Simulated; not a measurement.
# Structure search for MgSn2O3

The calculation used DFT PBE, scalar-relativistic, plane waves, PAW. Settings: cutoff 420 eV, Γ-centred meshes spaced at most about 0.3 Å⁻¹, and about 0.25 Å⁻¹ or finer for metals (2π included), Gaussian smearing. No spin polarisation.

Energies over the elements count from the elements' standard structures at the same level (O₂ as a molecule), with no fitted energy shifts. The references include grey tin.

All energies are static (0 K, no zero-point motion). The comparison covers the computed candidates alone. Weakly bound directions are ill-defined at this level, which has no dispersion term (P-4m2, P6/mmm at 21.6 Å³/atom), and this can change margins and order among such cells. Kohn–Sham gaps at this level usually fall short of measured ones. The zero gap of P6/mmm at 16.8 Å³/atom, P6/mmm at 21.6 Å³/atom may come from the functional, which often closes small gaps.

Invented guesses were relaxed alike, and ends that match in structure were merged. ΔE counts from the first row. Coordination counts O atoms around Mg and Sn (those within 1.25 times the shortest such distance or 1.15 times the sum of covalent radii; the shortest distance is added where it is long for a bond). The ends were matched against large subsets of the Crystallography Open Database and the Materials Project, so a missing match doesn't prove that a structure is unreported.

```csv
#,reached from,type and space group,atoms,Å³/atom,coordination,ΔE (meV/atom),gap on mesh (eV),in databases
1,Er2AlCo3 type (R-3m),R-3m (No. 166),6,15.2,"Mg 6, Sn 3",0,0.34,no match
2,Li3MnAs2 type (P-4m2),P-4m2 (No. 115),6,18.8,"Mg 4 from 2.5 Å, Sn 4",342,0.89,no match
3,CeCo3Cu2 type (P6/mmm),P6/mmm (No. 191),6,16.8,"Mg 12 from 3.4 Å, Sn 6",792,0.00,no match
4,random cell,P6/mmm (No. 191),6,21.6,"Mg 2, Sn 2",885,0.00,no match
```

The lowest: Space group R-3m (No. 166), trigonal, a = 5.901 Å, c = 9.062 Å. Mg has 6 O at 2.28 Å and 2 Sn at 2.86 Å; around Sn lie 3 O at 2.17 Å and 1 Mg at 2.86 Å; O has 2 Sn at 2.17 Å and 2 Mg at 2.28 Å. Its energy over the elements is −1.445 eV/atom. It lies below the elements, which doesn't yet make it stable against other compounds or structures. An observed structure of this formula, if there is one, may be missing.

```
Mg Sn O
1.0
     2.95062    1.70354    3.02078
    -2.95062    1.70354    3.02078
     0.00000   -3.40708    3.02078
Mg Sn O
1 2 3
Cartesian
  0.0000 0.0000 0.0000
  0.0000 0.0000 6.2024
  0.0000 0.0000 2.8600
  -1.4753 0.8518 1.5104
  1.4753 0.8518 1.5104
  0.0000 -1.7035 1.5104
```

The second: Space group P-4m2 (No. 115), tetragonal, a = 3.513 Å, c = 9.126 Å. Mg is surrounded by 4 O at 2.48 Å; Sn has 4 O at 2.17 Å; O on its first site is surrounded by 4 Sn at 2.17 Å and 4 O at 2.48 Å; around O on its second site lie 4 Sn at 2.17 Å and 4 O at 2.48 Å; 1 more site not described. Counting O atoms around Mg and Sn, the first has Mg 6, Sn 3 and the second has Mg 4 from 2.5 Å, Sn 4. Cells relaxed within their symmetry can be saddle points.

```
Mg Sn O
1.0
     3.51268    0.00000    0.00000
     0.00000    3.51268    0.00000
     0.00000    0.00000    9.12599
Mg Sn O
1 2 3
Direct
  0.00000 0.00000 0.50000
  0.00000 0.50000 0.14004
  0.50000 0.00000 0.85996
  0.50000 0.50000 0.00000
  0.00000 0.00000 0.00000
  0.50000 0.50000 0.50000
```

Some structure types and database cells were kept out of the candidates from the start, so a known form may be missing.
